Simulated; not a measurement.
# Two self-consistent states of NiSb, rocksalt type

Aim: solve NiSb, rocksalt type (a known structure type filled with other elements, at an estimated volume) from each of its saved states, at one geometry and mesh, and see which is lowest and how they differ.

All numbers below are computed with an electronic-structure code (DFT, r2SCAN, plane waves, PAW).

### 1 The cell

Symmetry: Fm-3m, No. 225, cubic system. The conventional cell has a = 5.522 Å, b = 5.522 Å, c = 5.522 Å, α = 90.00°, β = 90.00°, γ = 90.00°. Ni (site symmetry m-3m) has 6 Sb at 2.76 Å as nearest neighbours. Around Sb (site symmetry m-3m) lie 6 Ni at 2.76 Å.

The coordinates stand in the input below.

The states: A, Ni1 up, Ni2 up (collinear spin); B, no atom with a moment over 0.3 μB (collinear spin). Each run reads its own saved solution as saved_state.

### 2 Run from state A

Input file input.yaml:

```yaml
crystal:
  lattice:
    - [2.76118795, 2.76118795, 0.0]
    - [-2.76118795, 2.76118795, 0.0]
    - [0.0, 0.0, 5.5223759]
  atoms:
    - { symbol: Ni, position: [0.0, 0.0, 0.0], spin: 0.85 }
    - { symbol: Ni, position: [0.5, 0.5, 0.5], spin: 0.85 }
    - { symbol: Sb, position: [0.0, 0.0, 0.5], spin: 0.85 }
    - { symbol: Sb, position: [0.5, 0.5, 0.0], spin: 0.85 }
kpoints:
  mp_grid: { grid: [5, 5, 3], shift: [0.5, 0.5, 0.5] }
  band_path:
    path:
      - [0.75, 0.0, 0.0]
      - [0.0, 0.0, 0.0]
      - [0.5, 0.0, 0.5]
      - [0.75, 0.25, 0.0]
      - [0.5, 0.5, 0.0]
    npoints: 13
magnetization:
  spin_polarized: true
scf:
  occupations: { method: gaussian, width: 0.0108 }
  lower_state_search: "off"
  max_iter: 200
hamiltonian:
  pseudopotentials: { kind: paw }
  xc: r2scan
basis:
  ecutwfc: 500
  fft_grid_basis: typed
output:
  forces: true
  stress: true
  eigenvalues: true
  bader: true
  populations: true
  elf: true
  write_potential: true
  volumetric_format: npy
  dos:
    e_range: [-12, 8]
    de: 0.05
    projected: { site_lists: { Ni: [Ni], Sb: [Sb] } }
checkpoint:
  read: saved_state
```

Output (excerpt; [...] marks lines left out):

```text
Warning: RAYON_NUM_THREADS=1 ignored (pool sized by the plan → 1); use --threads N
[...]
Pseudopotentials: kind: paw
Pseudopotential: Ni, paw, valence charge 18, recommended cutoff 500 eV (meta_gga), Ni.paw
Pseudopotential: Sb, paw, valence charge 15, recommended cutoff 500 eV (meta_gga), Sb.paw
Functional definition: r2SCAN
[...]
Crystal: 4 atoms, lattice volume = 84.207 Å³
Basis set: ecut = 500 eV, 2157 PW (Γ), exchange–correlation on 120×120×180 points (64 copies of the dense FFT grid, shifted against one another)
Bands: 42, of which v1, the nominal top of the filled ones, is band 33 counted from 1 (32 counted from 0)
Symmetry: 32 space group operations
Space group: Fm-3m (ITA 225), of the structure as read, at distance tolerance 4.4e-5 Å
Magnetic group: BNS 225.116 (UNI 1618), of the structure as read, at distance tolerance 4.4e-5 Å
k-points: 12 of 75
[...]
Starting moments: Σ|m| = 3.4 μB on 4 of 4 sites; this step starts from the density that it was given
[...]
SCF iter   1: F=-24687.941947 eV  HF=-24687.514343 eV  |F-HF|=4.28e-1  |Δ(HF+E_count)|=         —  Δρ=1.19e-2 (↑3.50e-3 ↓1.19e-2)  dr2=1.05e-2  dr2_τ=2.99e-3  dr2_m=2.03e-2  M=1.040 μB ∫|m|=1.111 μB  β_m=0.30  ethr=1.69e-5  ⟨swp⟩=2.9  Hψ=6457  notcnv=0
[...]
spin=Collinear: Resta preconditioning applied to the charge; magnetization (m = ρ↑ − ρ↓) channel mixes plain (no charge-response kernel on spin).
[...]
SCF converged after 12 iterations
Magnetization: 1.0400 μB (33.5200 up, 32.4800 down)
Absolute magnetization: 1.1455 μB (∫|ρ↑−ρ↓|, with the PAW one-centre terms)
Spin contamination: 0.0707 ħ² per cell (⟨S²⟩ above its minimum at these occupations)
Per-site moments (μB) at R_I (Å): [(0.5253814336357999, 1.138990029375), (0.5253814336357996, 1.138990029375), (-0.011055235650063153, 1.138990029375), (-0.011055235650063456, 1.138990029375)]
Free energy (F): -24687.962741 eV
[...]
E sigma→0 (E₀):  -24687.962611 eV
Entropy (-TS):   -0.000259 eV (-0.065 meV/atom)
Fermi energy:    11.401362 eV
[...]
--- Forces (eV/Å), atoms counted from 1 ---
  atom   1  Ni     0.00000000     0.00000000     0.00000000
  atom   2  Ni     0.00000000    -0.00000000     0.00000000
  atom   3  Sb    -0.00000000    -0.00000000     0.00000000
  atom   4  Sb     0.00000000    -0.00000000     0.00000000
[...]
--- Stress (GPa, compression-positive) ---
      -12.080265       0.000000       0.000000
       -0.000000     -12.080265       0.000000
        0.000000       0.000000     -10.121116
  P = ⅓ Tr σ = -11.4272 GPa (-114.272 kbar)
--- Band table (eV; the first three rows and the last of 24) ---
[...]
--- Löwdin populations: 4 sites ---
  site symbol       q [e]    m [muB]
     0     Ni     17.5754     0.5123
     1     Ni     17.5754     0.5123
     2     Sb     15.2649     0.0034
     3     Sb     15.2649     0.0034
  spilling = 0.004840 (of n_electrons = 66.000000)
--- Bader charges: 4 sites ---
  site symbol  charge [e]  shift [e]    m [muB]
     0     Ni     -0.0085     0.0027     0.5355
     1     Ni     -0.0085     0.0027     0.5355
     2     Sb      0.0085     0.0027    -0.0155
     3     Sb      0.0085     0.0027    -0.0155
  estimated error of the sums over rays = 3.0e-4 e
```

Run time: 75 s. Hardware: 1 thread of an x86-64 CPU, shared host; peak memory 0.84 GiB.

### 3 State A: levels and charges

Counts of states in windows (eV from the Fermi level; tetrahedra), total and projected:

| from | to | total | up | down | Ni s | Ni d | Sb p |
| --- | --- | --- | --- | --- | --- | --- | --- |
| -6.0 | -5.0 | 0.24 | 0.13 | 0.11 | 0.05 | 0.02 | 0.16 |
| -5.0 | -4.0 | 2.79 | 1.44 | 1.35 | 0.35 | 0.39 | 1.90 |
| -4.0 | -3.0 | 2.48 | 1.72 | 0.75 | 0.06 | 1.12 | 1.18 |
| -3.0 | -2.0 | 5.78 | 2.73 | 3.05 | 0.07 | 3.87 | 1.72 |
| -2.0 | -1.0 | 11.78 | 6.01 | 5.76 | 0.23 | 10.59 | 0.75 |
| -1.0 | 0.0 | 2.79 | 1.42 | 1.37 | 0.14 | 1.60 | 0.88 |
| 0.0 | 1.0 | 2.97 | 1.12 | 1.85 | 0.14 | 1.23 | 1.37 |
| 1.0 | 2.0 | 1.90 | 0.98 | 0.92 | 0.04 | 0.46 | 1.25 |
| 2.0 | 3.0 | 1.47 | 0.57 | 0.90 | 0.12 | 0.29 | 0.93 |
| 3.0 | 4.0 | 0.67 | 0.35 | 0.32 | 0.32 | 0.03 | 0.15 |
| 4.0 | 5.0 | 1.23 | 0.65 | 0.58 | 0.46 | 0.05 | 0.30 |

Gathered by element (positive charge: electrons given up): Löwdin charges also hold the electrons that the projection spills.

| element | atoms | Bader charge (e) | Bader volume (Å³) | Löwdin charge (e) | Bader moment, size (μB) |
| --- | --- | --- | --- | --- | --- |
| Ni | 2 | -0.01 | 15.6 | +0.42 | 0.54 |
| Sb | 2 | +0.01 | 26.5 | -0.27 | 0.02 |

The Löwdin projection spills 0.5 % of the electrons and depends on the orbitals chosen; where it disagrees with Bader's partition, neither is an observable.

The main site moments: Ni1 up, Ni2 up.

### 4 State B: the run

input.yaml, as its differences from that of step 2:

```diff
@@ -6,16 +6,8 @@
   atoms:
-    - { symbol: Ni, position: [0.0, 0.0, 0.0], spin: 0.85 }
-    - { symbol: Ni, position: [0.5, 0.5, 0.5], spin: 0.85 }
-    - { symbol: Sb, position: [0.0, 0.0, 0.5], spin: 0.85 }
-    - { symbol: Sb, position: [0.5, 0.5, 0.0], spin: 0.85 }
+    - { symbol: Ni, position: [0.0, 0.0, 0.0], spin: 3.0 }
+    - { symbol: Ni, position: [0.5, 0.5, 0.5], spin: 3.0 }
+    - { symbol: Sb, position: [0.0, 0.0, 0.5] }
+    - { symbol: Sb, position: [0.5, 0.5, 0.0] }
 kpoints:
   mp_grid: { grid: [5, 5, 3], shift: [0.5, 0.5, 0.5] }
-  band_path:
-    path:
-      - [0.75, 0.0, 0.0]
-      - [0.0, 0.0, 0.0]
-      - [0.5, 0.0, 0.5]
-      - [0.75, 0.25, 0.0]
-      - [0.5, 0.5, 0.0]
-    npoints: 13
 magnetization:
```

Output (excerpt; [...] marks lines left out):

```text
Warning: RAYON_NUM_THREADS=1 ignored (pool sized by the plan → 1); use --threads N
[...]
[... 4 set-up lines as earlier in the session ...]
[...]
Crystal: 4 atoms, lattice volume = 84.207 Å³
Basis set: ecut = 500 eV, 2157 PW (Γ), exchange–correlation on 120×120×180 points (64 copies of the dense FFT grid, shifted against one another)
Bands: 44, of which v1, the nominal top of the filled ones, is band 33 counted from 1 (32 counted from 0)
[... 2 set-up lines as earlier in the session ...]
Magnetic group: BNS 225.116 (UNI 1618), of the structure as read, at distance tolerance 4.4e-5 Å
k-points: 12 of 75
[...]
  atom   1  Ni     0.00000000     0.00000000     0.00000000
  atom   2  Ni    -0.00000000     0.00000000    -0.00000000
  atom   3  Sb    -0.00000000    -0.00000000     0.00000000
  atom   4  Sb     0.00000000    -0.00000000     0.00000000
[...]
--- Stress (GPa, compression-positive) ---
      -12.483169      -0.000000       0.000000
        0.000000     -12.483169       0.000000
        0.000000       0.000000     -11.194980
  P = ⅓ Tr σ = -12.0538 GPa (-120.538 kbar)
--- Band table (eV; the first three rows and the last of 24) ---
[...]
--- Löwdin populations: 4 sites ---
  site symbol       q [e]    m [muB]
     0     Ni     17.6354    -0.0029
     1     Ni     17.6354    -0.0029
     2     Sb     15.2038    -0.0099
     3     Sb     15.2038    -0.0099
  spilling = 0.004873 (of n_electrons = 66.000000)
--- Bader charges: 4 sites ---
  site symbol  charge [e]  shift [e]    m [muB]
     0     Ni     -0.0602     0.0023    -0.0052
     1     Ni     -0.0602     0.0023    -0.0052
     2     Sb      0.0602     0.0023    -0.0078
     3     Sb      0.0602     0.0023    -0.0078
  estimated error of the sums over rays = 2.5e-4 e
```

Run time: 77 s. Hardware: 1 thread of an x86-64 CPU, shared host; peak memory 0.8 GiB.

### 5 State B: levels and charges

States per cell by energy window, from dos.tsv and pdos.tsv (tetrahedra; eV from the Fermi level):

| from | to | total | Ni s | Ni d | Sb p |
| --- | --- | --- | --- | --- | --- |
| -6.0 | -5.0 | 0.12 | 0.03 | 0.01 | 0.08 |
| -5.0 | -4.0 | 2.58 | 0.35 | 0.29 | 1.80 |
| -4.0 | -3.0 | 1.35 | 0.07 | 0.35 | 0.84 |
| -3.0 | -2.0 | 6.27 | 0.10 | 3.64 | 2.39 |
| -2.0 | -1.0 | 10.05 | 0.07 | 9.34 | 0.52 |
| -1.0 | 0.0 | 4.98 | 0.28 | 3.72 | 0.75 |
| 0.0 | 1.0 | 3.22 | 0.14 | 1.36 | 1.47 |
| 1.0 | 2.0 | 1.80 | 0.04 | 0.48 | 1.15 |
| 2.0 | 3.0 | 1.74 | 0.08 | 0.36 | 1.15 |
| 3.0 | 4.0 | 0.60 | 0.30 | 0.03 | 0.13 |
| 4.0 | 5.0 | 1.08 | 0.43 | 0.04 | 0.26 |

By element, from the tables in the log (a charge is positive for electrons lost): Löwdin charges also hold the electrons that the projection spills.

| element | atoms | Bader charge (e) | Bader volume (Å³) | Löwdin charge (e) |
| --- | --- | --- | --- | --- |
| Ni | 2 | -0.06 | 15.8 | +0.36 |
| Sb | 2 | +0.06 | 26.3 | -0.20 |

Löwdin charges rest on a small set of atomic orbitals that misses 0.5 % of the electrons, so they need not add up to the cell's charge and can differ from Bader's even in sign.

### 6 The states side by side

| state | free energy (meV/atom) | largest site moment (μB) | size of the net moment (μB/cell) | gap (eV) | pressure (GPa) | largest force (eV/Å) | SCF cycles |
| --- | --- | --- | --- | --- | --- | --- | --- |
| A | 0.0 | 0.53 | 1.04 | metal | -11.4 | 0.00 | 12 |
| B | 9.1 | 0.00 | 0.03 | metal | -12.1 | 0.00 | 21 |

**Reading.** State A lies lowest, 9.1 meV per atom under state B. At the same volume their pressures differ by 0.6 GPa, the state with the larger moments having the higher pressure, so it wants the larger volume. Every run converged, so convergence alone does not show that a state is the lowest.

Keep in mind: the k mesh is coarse for a cell without a gap.
